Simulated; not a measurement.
BPO4: input and output

Input file of the program:

```yaml
crystal:
  lattice:
    - [0.07987162, 4.22740535, -0.01800842]
    - [4.23436666, 0.07987162, -0.02308912]
    - [2.17481413, 2.16744029, -3.29141524]
  atoms:
    - { symbol: P, position: [0.002732, 0.011353, 0.982636] }
    - { symbol: B, position: [0.763192, 0.259063, 0.500702] }
    - { symbol: O, position: [0.388628, 0.282551, 0.743489] }
    - { symbol: O, position: [0.703297, 0.120556, 0.266947] }
    - { symbol: O, position: [0.858948, 0.000576, 0.728701] }
    - { symbol: O, position: [0.022701, 0.607776, 0.260814] }
kpoints:
  mp_grid: { grid: [5, 5, 6], shift: [0.0, 0.5, 0.5] }
magnetization:
  noncollinear: true
  spin_orbit: true
scf:
  occupations: { method: fermi_dirac }
  lower_state_search: "off"
  max_iter: 200
hamiltonian:
  pseudopotentials: { kind: paw_fr }
  xc: pbe
basis:
  ecutwfc: 420
  fft_grid_basis: typed
output:
  forces: true
  stress: true
  eigenvalues: true
  bader: true
  populations: true
  elf: true
  write_potential: true
  volumetric_format: npy
  dos:
    e_range: [-12, 8]
    de: 0.05
    projected: { site_lists: { B: [B], O: [O], P: [P] } }
    method: { smearing: { sigma: 0.1, scheme: gaussian } }
checkpoint:
  read: saved_state
```

The saved state is an earlier solution for the same cell, perhaps on another mesh. The state carries no moments; the state need not be the lowest.

Parts of the output:

```
Pseudopotentials: kind: paw_fr
Pseudopotential: P, paw_fr, valence charge 5, recommended cutoff 420 eV (normal), P.paw#standard-fr
Pseudopotential: B, paw_fr, valence charge 3, recommended cutoff 420 eV (normal), B.paw#standard-fr
Pseudopotential: O, paw_fr, valence charge 6, recommended cutoff 420 eV (normal), O.paw#standard-fr
Functional definition: PBE
  exchange = pbe_x(kappa = kappa, mu = beta*pi^2/3)
  correlation = pbe_c(beta = beta)
Crystal: 6 atoms, lattice volume = 58.526 Å³
Basis set: ecut = 420 eV, 1131 PW (Γ), exchange–correlation on 60×60×64 points (8 copies of the dense FFT grid, shifted against one another)
Bands: 44, of which v1, the nominal top of the filled ones, is band 32 counted from 1 (31 counted from 0)
Symmetry: 1 space group operations + 1 with time reversal
Magnetic group: BNS 1.2 (UNI 2), of the structure as read, at distance tolerance 3.9e-5 Å
k-points: 75 of 150 (time reversal used)
Initial density: read from a saved state, or passed on in memory by an earlier SCF of this step, an earlier step, the calling program or the single point that the run made first
Functional: x = pbe(κ = 0.804, μ = 0.2195), c = pbe(β = 0.0667)
Magnetization: |M| = 0.0000 μB,  M = (+0.0000, +0.0000, +0.0000) μB
Absolute magnetization: 0.0000 μB (∫|m|)
  site 0: m = (+0.0000, +0.0000, +0.0000) μB, |m| = 0.0000 μB  (R = 0.63 Å)
  site 1: m = (+0.0000, +0.0000, +0.0000) μB, |m| = 0.0000 μB  (R = 0.53 Å)
  site 2: m = (+0.0000, +0.0000, +0.0000) μB, |m| = 0.0000 μB  (R = 0.60 Å)
  site 3: m = (+0.0000, +0.0000, +0.0000) μB, |m| = 0.0000 μB  (R = 0.64 Å)
  site 4: m = (+0.0000, +0.0000, +0.0000) μB, |m| = 0.0000 μB  (R = 0.53 Å)
  site 5: m = (+0.0000, +0.0000, +0.0000) μB, |m| = 0.0000 μB  (R = 0.57 Å)
Free energy (F): -3184.2949 eV
Harris-Foulkes:  -3184.2949 eV  (|F-HF|=4.36e-8)
Internal energy: -3184.2949 eV  (E = F + TS)
E sigma→0 (E₀):  -3184.2949 eV
Fermi energy:    7.7803 eV
--- Forces (eV/Å), atoms counted from 1 ---
  atom   1  P      0.2644    -0.0833    -1.7763
  atom   2  B      0.2783    -4.4227     2.6004
  atom   3  O      0.7638    -1.2097    -0.2554
  atom   4  O      0.2738     0.3360     0.8243
  atom   5  O     -3.1996     5.1718    -3.9524
  atom   6  O      1.6193     0.2080     2.5594
--- Stress (GPa, compression-positive) ---
       14.6938      -8.1797       9.2852
       -8.1796      19.1617      -3.0111
        9.2852      -3.0111      17.0894
  P = ⅓ Tr σ = 16.9816 GPa (169.816 kbar)
--- Bader charges: 6 sites ---
  site symbol  charge [e]  shift [e]  m_x [muB]  m_y [muB]  m_z [muB]
     0      P      3.7849     0.0068     0.0000     0.0000     0.0000
     1      B      2.4158     0.0004     0.0000     0.0000     0.0000
     2      O     -1.5451     0.0021     0.0000     0.0000     0.0000
     3      O     -1.5175     0.0018     0.0000     0.0000     0.0000
     4      O     -1.5830     0.0017     0.0000     0.0000     0.0000
     5      O     -1.5550     0.0016     0.0000     0.0000     0.0000
```

Origin: a known structure type with other elements, at an estimated volume, so it need not be a known compound. Caveats: atoms or cell far from equilibrium.

Time and hardware: the run behind this (6 atoms in its input) needed 53 s (wall time) on 2 threads (processor not recorded). The program was a development build.
